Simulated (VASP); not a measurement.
# Mg2Ge in VASP: relaxation of the atoms with PBE

Aim: the relaxation of the atoms of Mg2Ge with PBE.

All numbers are computed with VASP 6.6.1; they aren't measurements. Logs are shortened: lines on timing, memory, paths and dates and some standing lists are left out, and cuts for length are marked.

## 1. The structure

The cell holds a slab with vacuum, 9 atoms: a = 4.504 Å, b = 4.504 Å, c = 23.194 Å, α = 90.00°, β = 90.00°, γ = 120.00°.

The cell was built by a generator and needn't be a form met in nature.

## 2. Relaxation of the atoms, PBE

INCAR reads:

```
SYSTEM = Mg2Ge
ALGO     = Fast           ! electronic algorithm
DIPOL    = 0.5 0.5 0.500
EDIFF    = 1E-6           ! SCF threshold, eV
EDIFFG   = -0.01          ! ionic threshold
ENCUT    = 520            ! plane-wave cutoff, eV
GGA      = PE             ! functional
IBRION   = 2              ! ionic algorithm
IDIPOL   = 3            
ISIF     = 2              ! what is computed and relaxed
ISMEAR   = 0              ! smearing method
KPAR     = 2            
LASPH    = .TRUE.         ! aspherical terms in the spheres
LCHARG   = .FALSE.        ! write CHGCAR
LDIPOL   = .TRUE.       
LREAL    = .FALSE.        ! projectors in reciprocal space
LWAVE    = .FALSE.        ! write WAVECAR
NELM     = 120            ! most SCF steps
NSW      = 90             ! ionic steps
PREC     = Accurate       ! precision mode
SIGMA    = 0.03           ! smearing width, eV
```

KPOINTS reads:

```
k-points
0
G
  7 7 1
  0 0 0
```

POSCAR reads:

```
Mg2Ge
1.0
    4.5042702000      0.0000000000      0.0000000000
   -2.2521351000      3.9008124000      0.0000000000
    0.0000000000      0.0000000000     23.1943000000
Mg Ge
6 3
Direct
    0.0000000000      0.0000000000      0.3017982900
    0.3333330000      0.6666670000      0.3810807000
    0.6666670000      0.3333330000      0.4603588000
    0.0000000000      0.0000000000      0.5396412000
    0.3333330000      0.6666670000      0.6189193000
    0.6666670000      0.3333330000      0.6982017100
    0.6666670000      0.3333330000      0.3414373400
    0.3333330000      0.6666670000      0.4999978400
    0.0000000000      0.0000000000      0.6585626600
```

Potentials or basis: VASP PAW PBE potentials, release 64 (Mg, Ge_d).

Run with:

```sh
$ cat potpaw_PBE.64/Mg/POTCAR potpaw_PBE.64/Ge_d/POTCAR > POTCAR
$ mpirun -np 2 vasp_std > vasp.out
```

OUTCAR:

```text
SYSTEM = Mg2Ge
   EDIFF = 1E-6
   EDIFFG = -0.01
   ENCUT = 520
   GGA = PE
   IBRION = 2
   ISIF = 2
   ISMEAR = 0
   LASPH = .TRUE.
   LREAL = .FALSE.
   NELM = 120
   NSW = 90
   PREC = Accurate

 ion  position               nearest neighbor table
   1  0.000  0.000  0.302-   7 2.76   7 2.76   7 2.76   2 3.19   2 3.19   2 3.19
   2  0.333  0.667  0.381-   8 2.76   7 2.76   7 2.76   7 2.76   3 3.18   3 3.18   3 3.18   1 3.19
                             1 3.19   1 3.19
   3  0.667  0.333  0.460-   8 2.76   8 2.76   8 2.76   7 2.76   2 3.18   2 3.18   2 3.18   4 3.19
                             4 3.19   4 3.19
   4  0.000  0.000  0.540-   9 2.76   8 2.76   8 2.76   8 2.76   5 3.18   5 3.18   5 3.18   3 3.19
                             3 3.19   3 3.19
   5  0.333  0.667  0.619-   8 2.76   9 2.76   9 2.76   9 2.76   4 3.18   4 3.18   4 3.18   6 3.19
                             6 3.19   6 3.19
   6  0.667  0.333  0.698-   9 2.76   9 2.76   9 2.76   5 3.19   5 3.19   5 3.19
   7  0.667  0.333  0.341-   1 2.76   1 2.76   1 2.76   3 2.76   2 2.76   2 2.76   2 2.76
   8  0.333  0.667  0.500-   2 2.76   3 2.76   3 2.76   3 2.76   5 2.76   4 2.76   4 2.76   4 2.76

   9  0.000  0.000  0.659-   6 2.76   6 2.76   6 2.76   4 2.76   5 2.76   5 2.76   5 2.76

  LATTYP: Found a hexagonal cell.
 ALAT       =     4.5042702000
 C/A-ratio  =     5.1494024493

  Lattice vectors:

 A1 = (   4.5042702000,   0.0000000000,   0.0000000000)
 A2 = (  -2.2521351000,   3.9008124000,   0.0000000000)
 A3 = (   0.0000000000,   0.0000000000,  23.1943000000)

Analysis of symmetry for initial positions (statically):
=====================================================================
 Subroutine PRICEL returns:
 Original cell was already a primitive cell.

 Routine SETGRP: Setting up the symmetry group for a
 hexagonal supercell.

 Subroutine GETGRP returns: Found 12 space group operations
 (whereof  6 operations were pure point group operations)
 out of a pool of 24 trial point group operations.

The static configuration has the point symmetry C_3v.
 The point group associated with its full space group is D_3d.

Analysis of symmetry for dynamics (positions and initial velocities):
=====================================================================
 Subroutine PRICEL returns:
 Original cell was already a primitive cell.

 Routine SETGRP: Setting up the symmetry group for a
 hexagonal supercell.

 Subroutine GETGRP returns: Found 12 space group operations
[... 129 lines left out ...]
   IVDW    =     0    specifies the selected vdW correction
   LEPSILON=     F    determine dielectric tensor
   LRPA    =     F    only Hartree local field effects (RPA)
 conjugate gradient relaxation of ions
 non-spin polarized calculation
 RMM-DIIS sequential band-by-band and
 Gauss-broadening in eV      SIGMA  =   0.03
  energy-cutoff  :      520.00
  volume of cell :      407.53
 maximum number of plane-waves:     11049
 NGX is ok and might be reduce to    36
   NGX = 17   NGY = 17   NGZ = 87

--------------------------------------- Ionic step        1  -------------------------------------------

 number of electron      54.0000032 magnetization

 Free energy of the ion-electron system (eV)
  ---------------------------------------------------
  ext. energy  EPLUGINS =         0.00000000
  ---------------------------------------------------
  free energy    TOTEN  =       -23.69220556 eV

  energy without entropy =      -23.69220556  energy(sigma->0) =      -23.69220556

------------------------ aborting loop because EDIFF is reached ----------------------------------------

  FORCE on cell =-STRESS in cart. coord.  units (eV):
  Direction    XX          YY          ZZ          XY          YZ          ZX
  --------------------------------------------------------------------------------------
  -------------------------------------------------------------------------------------
  Total       -0.7082443     -0.7082443      0.1658695      0.0000000     -0.0000000      0.0000000
  in kB       -2.7844082     -2.7844082      0.6521032      0.0000000     -0.0000000      0.0000000
  external PRESSURE =      -1.6389044 kB  Pullay stress =       0.0000000 kB
[... 110 lines left out ...]
  FREE ENERGIE OF THE ION-ELECTRON SYSTEM (eV)
  ---------------------------------------------------
  free  energy   TOTEN  =       -23.8063359979 eV

  energy  without entropy=      -23.8063359979  energy(sigma->0) =      -23.80633600

[... ionic steps 4 to 7 ...]

--------------------------------------- Ionic step        8  -------------------------------------------

 number of electron      54.0000032 magnetization

------------------------ aborting loop because EDIFF is reached ----------------------------------------
[... 81 lines left out ...]
--------------------------------------- Ionic step       10  -------------------------------------------

 number of electron      54.0000032 magnetization

 dipolmoment           0.000000      0.000000      0.000280 electrons x Angstroem

 Free energy of the ion-electron system (eV)
  ---------------------------------------------------
  ext. energy  EPLUGINS =         0.00000000
  ---------------------------------------------------
  free energy    TOTEN  =       -23.81726133 eV

  energy without entropy =      -23.81726133  energy(sigma->0) =      -23.81726133

 E-fermi :   0.1575     XC(G=0):  -4.9991

 val. band max:       -0.0052114938   @ k =   0.0000   0.0000   0.0000
 cond. band min:       0.6065920662   @ k =   0.4286   0.0000   0.0000
 fundamental gap:      0.6118035600
 Fermi energy:         0.1575440539

 k-point     1 :       0.0000    0.0000    0.0000
  band No.  band energies     occupation
      1     -23.6430      2.00000
      2     -23.6407      2.00000
      3     -23.6407      2.00000
      4     -23.6401      2.00000
      5     -23.6378      2.00000
      6     -23.6378      2.00000
[... 269 lines left out ...]
     31       2.3568      0.00000
     32       3.3481      0.00000

------------------------ aborting loop because EDIFF is reached ----------------------------------------

 vacuum level on the upper side and lower side of the slab       (xc-potential included)        -0.014        -0.016

  FORCE on cell =-STRESS in cart. coord.  units (eV):
  Direction    XX          YY          ZZ          XY          YZ          ZX
  --------------------------------------------------------------------------------------
  -------------------------------------------------------------------------------------
  Total        0.0075893      0.0075893     -0.1166383     -0.0000000      0.0000000     -0.0000000
  in kB        0.0298367      0.0298367     -0.4585545     -0.0000000      0.0000000     -0.0000000
  external PRESSURE =      -0.1329604 kB  Pullay stress =       0.0000000 kB
[... 24 lines left out ...]
  FREE ENERGIE OF THE ION-ELECTRON SYSTEM (eV)
  ---------------------------------------------------
  free  energy   TOTEN  =       -23.8172613324 eV

  energy  without entropy=      -23.8172613324  energy(sigma->0) =      -23.81726133

 reached required accuracy - stopping structural energy minimisation

 vacuum level on the upper side and lower side of the slab         3.214         3.211
```

OSZICAR:

```text
N       E                     dE             d eps       ncg     rms          rms(c)
DAV:   1     0.373655877789E+03    0.37366E+03   -0.25324E+04   632   0.206E+03
DAV:   2     0.278226524020E+02   -0.34583E+03   -0.34036E+03   600   0.441E+02
DAV:   3    -0.236719809034E+02   -0.51495E+02   -0.51171E+02   712   0.152E+02
[... 104 lines left out ...]
RMM:   2    -0.238171832841E+02   -0.11716E-03   -0.14054E-03   545   0.259E-01    0.116E-02
RMM:   3    -0.238172527995E+02   -0.69515E-04   -0.69792E-04   639   0.172E-01    0.595E-03
RMM:   4    -0.238172595973E+02   -0.67977E-05   -0.62858E-05   687   0.553E-02    0.634E-03
RMM:   5    -0.238172606179E+02   -0.10206E-05   -0.81895E-06   478   0.215E-02    0.470E-03
RMM:   6    -0.238172613324E+02   -0.71452E-06   -0.22677E-06   374   0.121E-02
  10 F= -.23817261E+02 E0= -.23817261E+02  d E =-.303407E-03
```

CONTCAR:

```text
Mg2Ge
   1.00000000000000
     4.5042701999999997    0.0000000000000000    0.0000000000000000
    -2.2521350999999998    3.9008124000000000    0.0000000000000000
     0.0000000000000000    0.0000000000000000   23.1942999999999984
  Mg              Ge
     6     3
Direct
     1.0000000000000000    0.0000000000000000    0.3074508558282972
     0.3333330000000032    0.6666669999999968    0.3808945200958666
     0.6666669999999968    0.3333330000000032    0.4589760201814343
     0.0000000000000000    0.0000000000000000    0.5410239798185655
     0.3333330000000032    0.6666669999999968    0.6191054799041334
     0.6666669999999968    0.3333330000000032    0.6925491441717028
     0.6666669999999968    0.3333330000000032    0.3363800322193921
     0.3333330000000032    0.6666669999999968    0.4999978399999989
     0.0000000000000000    1.0000000000000000    0.6636199677806078

  0.00000000E+00  0.00000000E+00  0.00000000E+00
  0.00000000E+00  0.00000000E+00  0.00000000E+00
  0.00000000E+00  0.00000000E+00  0.00000000E+00
  0.00000000E+00  0.00000000E+00  0.00000000E+00
  0.00000000E+00  0.00000000E+00  0.00000000E+00
  0.00000000E+00  0.00000000E+00  0.00000000E+00
  0.00000000E+00  0.00000000E+00  0.00000000E+00
  0.00000000E+00  0.00000000E+00  0.00000000E+00
  0.00000000E+00  0.00000000E+00  0.00000000E+00
```

Run time: 11 min. Hardware: 2 MPI ranks of Intel Xeon Platinum 8259CL at 2.50GHz (Skylake/Cascade Lake), shared host; peak memory 0.6 GiB.

What came out:

```yaml
Free_energy: -23.8173 eV
Energy_gained_by_relaxing: 13.9 meV/atom
Ionic_steps: 10
Largest_force_after_relaxing: 0.008 eV/Å
Band_gap_on_the_k_mesh: 0.61 eV, indirect (least direct gap 0.73 eV)
```

Forces in eV/Å, atoms in the order of the input:
```
Mg   0.000  0.000  0.008
Mg   0.000  0.000 -0.003
Mg   0.000  0.000  0.002
Mg   0.000  0.000 -0.002
Mg   0.000  0.000  0.003
Mg   0.000  0.000 -0.008
Ge   0.000  0.000  0.003
Ge   0.000  0.000  0.000
Ge   0.000  0.000 -0.003
```

Step by step:
```tsv
step	energy change (eV)	largest force (eV/Å)	pressure (GPa)
1	0.0000	0.5647	-0.16
2	-0.0474	0.4115	-0.17
3	-0.1141	0.1943	-0.11
4	-0.1152	0.2112	-0.10
5	-0.1214	0.1142	-0.08
6	-0.1242	0.0446	-0.06
7	-0.1246	0.0242	-0.06
8	-0.1248	0.0173	-0.05
9	-0.1249	0.0132	-0.04
10	-0.1251	0.0081	-0.01
```

Final structure:
```yaml
crystal:
  lattice:
    - [4.50427, 0.00000, 0.00000]
    - [-2.25214, 3.90081, 0.00000]
    - [0.00000, 0.00000, 23.19430]
  atoms:
    - { symbol: Mg, position: [0.00000, 0.00000, 0.30745] }
    - { symbol: Mg, position: [0.33333, 0.66667, 0.38089] }
    - { symbol: Mg, position: [0.66667, 0.33333, 0.45898] }
    - { symbol: Mg, position: [0.00000, 0.00000, 0.54102] }
    - { symbol: Mg, position: [0.33333, 0.66667, 0.61911] }
    - { symbol: Mg, position: [0.66667, 0.33333, 0.69255] }
    - { symbol: Ge, position: [0.66667, 0.33333, 0.33638] }
    - { symbol: Ge, position: [0.33333, 0.66667, 0.50000] }
    - { symbol: Ge, position: [0.00000, 0.00000, 0.66362] }
```

Expect the measured gap to be larger: semilocal functionals such as PBE lack the derivative discontinuity.
